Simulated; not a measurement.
Computed with an electronic-structure code, DFT PBE, scalar-relativistic, plane waves, PAW. All cells share a 420 eV cutoff and Γ-centred k meshes spaced at most about 0.3 Å⁻¹ (about 0.25 or finer for metals, 2π included). No spin polarisation.

All energies are static (0 K, no zero-point motion).

Two forms of TaGeMo3 were relaxed alike.

A.

```yaml
crystal:
  lattice:
    - [4.56007, 0.00000, 0.00000]
    - [0.00000, 4.56007, 0.00000]
    - [0.00000, 0.00000, 4.56007]
  atoms:
    - { symbol: Ta, position: [0.50000, 0.50000, 0.50000] }
    - { symbol: Ge, position: [0.00000, 0.00000, 0.00000] }
    - { symbol: Mo, position: [0.50000, 0.00000, 0.00000] }
    - { symbol: Mo, position: [0.00000, 0.50000, 0.00000] }
    - { symbol: Mo, position: [0.00000, 0.00000, 0.50000] }
```

B.

```yaml
crystal:
  lattice:
    - [4.47582, 0.00000, 0.00000]
    - [-2.23791, 3.87617, 0.00000]
    - [0.00000, 0.00000, 5.18863]
  atoms:
    - { symbol: Ta, position: [0.00000, 0.00000, 0.00000] }
    - { symbol: Ge, position: [0.66667, 0.33333, 0.50000] }
    - { symbol: Mo, position: [0.33333, 0.66667, 0.26594] }
    - { symbol: Mo, position: [0.33333, 0.66667, 0.73406] }
    - { symbol: Mo, position: [0.66667, 0.33333, 0.00000] }
```

**Question.** Which would you expect to be lower, and how large is the difference?

**Answer.** B is lower, by 0.69 eV/atom. A has the antiperovskite type, space group Pm-3m (No. 221), 19.0 Å³/atom and no gap on its mesh; B has space group P-6m2 (No. 187), 18.0 Å³/atom and no gap. Counting Mo or Ta atoms around Ge (for each partner element, those within 1.25 times its shortest distance or 1.15 times the sum of covalent radii, where it is the nearest in units of that sum or under 1.3; a plus sign parts groups by distance over the sum of covalent radii), A has Ge 6 and B has Ge 8+6. The denser one is the lower, and pressure would at first widen the difference. Even the lower one lies +0.54 eV/atom against the reference forms of the elements (uncorrected), so neither is stable at this level. In A, Ta has 12 Mo at 3.22 Å; around Ge lie 6 Mo at 2.28 Å; around Mo lie 2 Ge at 2.28 Å, 4 Ta at 3.22 Å and 8 Mo at 3.22 Å. In B, Ta is surrounded by 3 Mo at 2.58 Å and 6 Mo at 2.93 Å; Ge is surrounded by 2 Mo at 2.59 Å, 6 Mo at 2.86 Å and 6 Ta at 3.66 Å; around Mo on a site of symmetry 3m lie 1 Mo at 2.43 Å, 1 Mo at 2.76 Å, 3 Ge at 2.86 Å, 3 Ta at 2.93 Å and 3 Mo at 2.93 Å; 1 more site not described. Both come from invented guesses.

These runs have no spin–orbit coupling, which can matter for Ta. Cells relaxed within their symmetry can be saddle points.
